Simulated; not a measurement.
# Structure search for SrSmBr₄

Level of theory: DFT PBE, scalar-relativistic, plane waves, PAW, and for the lanthanide a 4f-in-core norm-conserving potential. All cells share a 690 eV cutoff and Γ-centred k meshes spaced at most about 0.3 Å⁻¹ (about 0.25 or finer for metals, 2π included). No spin polarisation.

The zero of energy is the elements' standard structures at the same level; no fitted shifts are applied. The references include crystalline Br.

All energies are static (0 K, no zero-point motion). Larger cells and other orderings weren't all tried, so the list isn't exhaustive. Weakly bound directions are ill-defined at this level, which has no dispersion term (P4/mmm), and this can change margins and order among such cells. In P4/mmm, P-6m2, F-43m an odd number of valence electrons (the lanthanide is held trivalent, its 4f shell in the core) allows no gap without spin; another valence of the lanthanide, a larger cell or a magnetic state could open one. The reference form of Br is held partly by dispersion forces, which this level lacks.

Invented guesses were relaxed alike, and ends that match in structure were merged. ΔE counts from the first row. Coordination counts Br atoms around Sm and Sr (those within 1.25 times the shortest such distance or 1.15 times the sum of covalent radii, 1.27 where that leaves under three; the shortest distance is added where it exceeds 1.18 times the sum of covalent radii). The ends were matched against large subsets of the Crystallography Open Database and the Materials Project, so a missing match doesn't prove that a structure is unreported.

```json
{"#": "1", "reached from": "PrDyC4 type (P4/mmm)", "type and space group": "P4/mmm (No. 123)", "atoms": "6", "Å³/atom": "34.0", "coordination": "Sr 8, Sm 8", "ΔE (meV/atom)": "0", "gap on mesh (eV)": "0.00", "in databases": "no match"}
{"#": "2", "reached from": "HoAlCu4 type (P-6m2)", "type and space group": "P-6m2 (No. 187)", "atoms": "6", "Å³/atom": "44.0", "coordination": "Sr 15 from 4.8 Å, Sm 6", "ΔE (meV/atom)": "655", "gap on mesh (eV)": "0.00", "in databases": "no match"}
{"#": "3", "reached from": "MgInCu4 type (F-43m)", "type and space group": "F-43m (No. 216)", "atoms": "6", "Å³/atom": "31.9", "coordination": "Sr 12 from 3.8 Å, Sm 12 from 3.8 Å", "ΔE (meV/atom)": "1369", "gap on mesh (eV)": "0.00", "in databases": "no match"}
```

The lowest: Space group P4/mmm (No. 123), tetragonal, a = 3.718 Å, c = 14.759 Å. Around Sr lie 8 Br at 3.16 Å and 4 Sr at 3.72 Å; around Sm lie 8 Br at 3.13 Å and 4 Sm at 3.72 Å; Br on its first site has 4 Sr at 3.16 Å and 5 Br at 3.52–3.72 Å; Br on its second site is surrounded by 4 Sm at 3.13 Å, 1 Br at 3.39 Å and 4 Br at 3.72 Å. Its energy over the elements is −1.79 eV/atom. Whether it is stable depends on the other phases of the system, which aren't compared here. An observed structure of this formula, if there is one, may be missing.

```xyz
6
Lattice="3.7182 0.0000 0.0000 0.0000 3.7182 0.0000 0.0000 0.0000 14.7591" Properties=species:S:1:pos:R:3 pbc="T T T"
Sr    1.8591    1.8591    7.3795
Sm    0.0000    0.0000    0.0000
Br    0.0000    0.0000    9.1412
Br    1.8591    1.8591    1.6965
Br    1.8591    1.8591   13.0626
Br    0.0000    0.0000    5.6178
```

The second: Space group P-6m2 (No. 187), hexagonal, a = 8.804 Å, c = 3.930 Å. Around Sr lie 2 Sr at 3.93 Å; around Sm lie 6 Br at 2.89 Å; around Br on a site of symmetry -6m2 lie 6 Br at 3.56 Å and 2 Br at 3.93 Å (long against the sum of covalent radii); Br on a site of symmetry mm2 has 2 Sm at 2.89 Å and 4 Br at 3.56–3.67 Å. Counting Br atoms around Sm and Sr, the first has Sr 8, Sm 8 and the second has Sr 15 from 4.8 Å, Sm 6. Cells relaxed within their symmetry can be saddle points.

```cif
data_structure
_symmetry_space_group_name_H-M 'P 1'
_symmetry_Int_Tables_number 1
_cell_length_a 8.8043
_cell_length_b 8.8043
_cell_length_c 3.9299
_cell_angle_alpha 90.000
_cell_angle_beta 90.000
_cell_angle_gamma 120.000
_cell_volume 263.81
loop_
_atom_site_label
_atom_site_type_symbol
_atom_site_fract_x
_atom_site_fract_y
_atom_site_fract_z
_atom_site_occupancy
Sr1 Sr 0.66667 0.33333 0.00000 1
Sm1 Sm 0.00000 0.00000 0.00000 1
Br1 Br 0.33333 0.66667 0.00000 1
Br2 Br 0.72238 0.86119 0.50000 1
Br3 Br 0.13881 0.86119 0.50000 1
Br4 Br 0.13881 0.27762 0.50000 1
```

Some types were kept out of the candidates beforehand, so the set may lack a known form.

The lanthanide is trivalent by construction, without f bands, f moments or other valences. The reference runs of the other elements, and any phases without the lanthanide, used 420 eV, which shifts energies against them by under 10 meV/atom. The lanthanide's reference is the lowest of its hcp, dhcp and fcc cells.
